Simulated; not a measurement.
# Si2Se: rattling a relaxed structure

The cell was found from a structure generator's guess, not taken from experiment.

These are results of DFT PBE, scalar-relativistic, plane waves, PAW, not measurements. Settings: cutoff 420 eV, Γ-centred mesh 12×12×12 on the computed 3-atom cell, Gaussian smearing of 0.10 eV; no spin polarisation.

The cell below (3 atoms, space group P6/mmm (No. 191)) is relaxed within its symmetry.

```xyz
3
Lattice="4.0543 0.0000 0.0000 -2.0272 3.5112 0.0000 0.0000 0.0000 4.0374" Properties=species:S:1:pos:R:3 pbc="T T T"
Si    0.0000    2.3408    2.0187
Si    2.0272    1.1704    2.0187
Se    0.0000    0.0000    0.0000
```

For the test a repeat of it with 6 atoms (edges 4.05, 4.05, 8.07 Å) was strained at random (σ = 1.5 % a component), the atoms were moved at random (σ = 0.05 Å), and all was relaxed again on a coarse 6×6×4 mesh (in the run’s order of axes) with 0.20 eV smearing, with no symmetry imposed.

Problem. What happens?

Solution. It doesn't return. The energy falls by 329 meV/atom on that mesh, the volume changes by 8.1 %, and the end has space group C2/m (No. 12) at a loose tolerance. Relaxed again on a 12×12×4 mesh with 0.10 eV smearing, the new structure lies 319 meV/atom below the first (mesh in the axes of the run's cell; the cell below is made exact in the group named). Space group C2/m (No. 12), monoclinic, a = 6.970 Å, b = 3.723 Å, c = 9.906 Å, β = 104.6°. Si on its first site is surrounded by 3 Si at 2.42–2.52 Å, 2 Se at 2.58 Å and 1 Se at 3.18 Å; Si on its second site is surrounded by 3 Si at 2.34–2.41 Å and 1 Se at 2.37 Å; Se is surrounded by 1 Si at 2.37 Å and 2 Si at 2.58 Å.

```cif
data_structure
_symmetry_space_group_name_H-M 'C2/m'
_symmetry_Int_Tables_number 12
_cell_length_a 6.9700
_cell_length_b 3.7228
_cell_length_c 9.9057
_cell_angle_alpha 90.000
_cell_angle_beta 104.571
_cell_angle_gamma 90.000
_cell_volume 248.77
loop_
_atom_site_label
_atom_site_type_symbol
_atom_site_symmetry_multiplicity
_atom_site_Wyckoff_symbol
_atom_site_fract_x
_atom_site_fract_y
_atom_site_fract_z
_atom_site_occupancy
Si1 Si 4 i 0.82437 0.50000 0.44374 1
Si2 Si 4 i 0.32151 0.00000 0.96016 1
Se1 Se 4 i 0.87140 0.00000 0.27399 1
```

Wall time of the runs, where recorded: PBE single point (6 atoms), 2.1 s; PBE cell relaxation (3 runs, 3 to 6 atoms), 18 s to 3.9 min each. They ran on one thread of Intel Xeon 6975P-C (Granite Rapids). Launch command: `dft run input.yaml --threads 1 --pin off --max-ram 2560MiB --backend cpu --events-out ev --progress --plain --runs-dir out`. Each time covers all that its run computed. The hosts were shared with other jobs. The program was a development build.
